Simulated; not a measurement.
## Levels of theory for In₂SbN (ordering on wurtzite)

All numbers come from an electronic-structure code. No magnetic order and no zero-point or thermal motion; the cell was built from a prototype and may be hypothetical.

The cell is an ordered 4-atom cell of In₂SbN on the wurtzite lattice (P3m1); cell and atoms were relaxed with r2SCAN. N is surrounded by 4 In at 2.15–2.32 Å; Sb is surrounded by 4 In at 2.77–2.94 Å; In is surrounded by 1 N at 2.15 Å and 3 Sb at 2.77 Å; In is surrounded by 3 N at 2.32 Å and 1 Sb at 2.94 Å.

Space group P3m1 (No. 156). a = 3.923 Å, b = 3.923 Å, c = 7.180 Å, α = 90.00°, β = 90.00°, γ = 120.00°
```tsv
atom	site	symmetry	x	y	z
N	1c	3m.	0.6667	0.3333	0.0006
Sb	1b	3m.	0.3333	0.6667	0.4789
In	1c	3m.	0.6667	0.3333	0.7007
In	1b	3m.	0.3333	0.6667	0.0699
```

Relaxed lattice by functional, symmetry kept:
```json
{"functional": "PBE", "k mesh": "12×12×4", "a (Å)": "3.992", "c (Å)": "7.206", "volume (Å³/atom)": "24.87"}
{"functional": "r2SCAN", "k mesh": "6×6×4", "a (Å)": "3.923", "c (Å)": "7.180", "volume (Å³/atom)": "23.92"}
```

Gaps on the r2SCAN cell, each the least over its mesh and the special points:
```csv
level,k mesh,gap (eV),kind,edges,least direct gap (eV)
PBE,12×12×4,none (overlap 1.31),–,–,–
PBE+SOC,12×12×4,none (overlap 1.04),–,–,–
r2SCAN,12×12×4,none (overlap 1.32),–,–,–
```
All runs use a smearing of 0.02 eV.
Wave cutoffs: 420 eV, 500 eV (r2SCAN).
Points off the special ones are mesh points or PBE's searched band edges, reused at the other levels.

With r2SCAN the bands overlap by 1.32 eV (counted from 1, band 23 peaks at Γ and band 24 bottoms out at K–Γ (0.60 of the way from K)): no gap. PBE+SOC gives no gap: the lowest nominally empty band dips 1.04 eV below the top of the last filled one (its bottom at K–Γ (0.60 of the way from K), the top at Γ), so the cell is a metal or semimetal at this level.

No level opens a gap, but no hybrid is among them, and semilocal functionals can close a real gap.

Only the levels marked +SOC include spin-orbit coupling.

Timing: 5 timed runs behind this (inputs of 4 atoms) needed 25 s to 2.5 min of wall time each (median 1.7 min), on 2 threads of Arm Neoverse N1. Among them: PBE band structure, 25 s; r2SCAN single point, 51 s; r2SCAN relaxation, 1.7 min; PBE relaxation, 2.5 min. Launch command: `dft run input.yaml --threads 2 --pin off --max-ram 2211MiB --backend cpu --events-out ev --progress --plain --runs-dir out`. The times give a sense of scale, and aren't a controlled comparison. The hosts were shared with other jobs. The program was a development build.
